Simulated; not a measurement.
Level of theory: DFT PBE, scalar-relativistic, plane waves, PAW. Each cell gets a short relaxation within its symmetry: 420 eV, a coarse mesh through Γ, smearing of 0.2 eV, at most 16 steps to 0.08 eV/Å and 0.8 GPa. No spin polarisation. Energies are free energies per atom, good to about 0.1 eV/atom between metallic cells, end volumes are rough, and groups of ends are read at 0.1 Å.

These relaxed cells of Re3B both derive from the bcc lattice, more or less distorted, and differ in how Re and B are arranged on its sites.

Cell 1.

```
Re B
1.0
     2.21515    1.27892    3.18972
    -2.21515    1.27892    3.18972
     0.00000   -2.55784    3.18972
Re B
3 1
Direct
  0.23517 0.23517 0.23517
  0.76483 0.76483 0.76483
  0.50000 0.50000 0.50000
  0.00000 0.00000 0.00000
```

Cell 2.

```
Re B
1.0
     1.50598   -2.30034    0.00000
     1.50598    2.30034    0.00000
     0.00000    0.00000    7.55040
Re B
3 1
Direct
  0.50000 0.50000 0.79907
  0.00000 0.00000 0.50000
  0.50000 0.50000 0.20093
  0.00000 0.00000 0.00000
```

Q: Which of the two orders is favoured, and by what margin per atom?

A: Cell 2 (Cmmm) is lower; cell 1 (R-3m) lies about 0.34 eV/atom higher. Cell 2, 13.1 Å³/atom: around Re on a site of symmetry mm2 lie 2 B at 2.14 Å, 6 Re at 2.71–2.75 Å, 2 B at 2.76 Å, 3 Re at 3.01–3.03 Å and 2 Re at 3.22 Å; Re on a site of symmetry mmm is surrounded by 8 Re at 2.71–2.75 Å, 2 Re at 3.01 Å and 4 Re at 3.22 Å; B is surrounded by 4 Re at 2.14 Å. Cell 1, 13.6 Å³/atom: around Re on a site of symmetry 3m lie 1 B at 2.25 Å, 4 Re at 2.53–2.64 Å, 3 B at 2.72 Å, 3 Re at 2.87 Å and 3 Re at 3.17 Å; Re on a site of symmetry -3m is surrounded by 8 Re at 2.53–2.64 Å and 6 B at 3.01 Å; around B lie 2 Re at 2.25 Å, 6 Re at 2.72 Å and 6 Re at 3.01 Å. Another cell of the search lies lower still, by about 0.46 eV/atom.

These runs have no spin–orbit coupling, which can matter for Re. Cells relaxed within their symmetry can be saddle points. Other orderings may lie lower.

Timing: of two of the runs behind this (PBE cell relaxation; inputs of 4 atoms), the shorter took 13 s of wall time and the longer 14 s, on one thread of Intel Xeon 6975P-C (Granite Rapids). Launch command: `dft run input.yaml --threads 1 --pin off --max-ram 2560MiB --backend cpu --events-out ev --progress --plain --runs-dir out`. The hosts were shared, so the times are rough. The program was a development build.
